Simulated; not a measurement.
Theory: DFT PBE, scalar-relativistic, plane waves, PAW. All cells share a 420 eV cutoff and Γ-centred k meshes spaced about 0.3 Å⁻¹ or finer (0.25 for metals, 2π included). No spin polarisation.

This relaxed Si2Sb2Te cell comes from a structure search over trial cells.

```yaml
crystal:
  lattice:
    - [6.14975, -3.62193, 0.00000]
    - [6.14975, 3.62193, 0.00000]
    - [0.00000, 0.00000, 6.86526]
  atoms:
    - { symbol: Si, position: [0.68094, 0.98076, 0.71282] }
    - { symbol: Si, position: [0.01924, 0.31906, 0.71282] }
    - { symbol: Si, position: [0.98076, 0.68094, 0.21282] }
    - { symbol: Si, position: [0.31906, 0.01924, 0.21282] }
    - { symbol: Sb, position: [0.04484, 0.65691, 0.83055] }
    - { symbol: Sb, position: [0.34309, 0.95516, 0.83055] }
    - { symbol: Sb, position: [0.95516, 0.34309, 0.33055] }
    - { symbol: Sb, position: [0.65691, 0.04484, 0.33055] }
    - { symbol: Te, position: [0.68755, 0.31245, 0.85167] }
    - { symbol: Te, position: [0.31245, 0.68755, 0.35167] }
```

Question: Does it survive phonon and random-displacement tests?

Answer: As far as tested, yes. The phonons at Γ show no imaginary mode. (Phonon run: 6×6×6 k mesh, Gaussian smearing of 0.10 eV.) After random moves of the atoms it relaxes back. Other q points weren't tested. The optical modes at Γ run from 39 to 334 cm⁻¹. Around Si lie 1 Te at 2.57 Å and 3 Sb at 2.63–2.66 Å; Sb is surrounded by 3 Si at 2.63–2.66 Å; Te has 2 Si at 2.57 Å.

These runs have no spin–orbit coupling, which can matter for Sb and Te. Phonons of metals hang on the k mesh and the smearing.

Wall-clock times, where recorded: PBE cell relaxation (10 atoms), 4.4 min on one thread; PBE phonon run, 16 min on 3 threads. They ran on Intel Xeon 6975P-C (Granite Rapids). Launch command of the longer: `dft run input.yaml --threads 3 --pin off --max-ram 7680MiB --backend cpu --events-out ev --progress --plain --runs-dir out`. The times give a sense of scale, and aren't a controlled comparison. The hosts were shared, so the times are rough. The program was a development build.
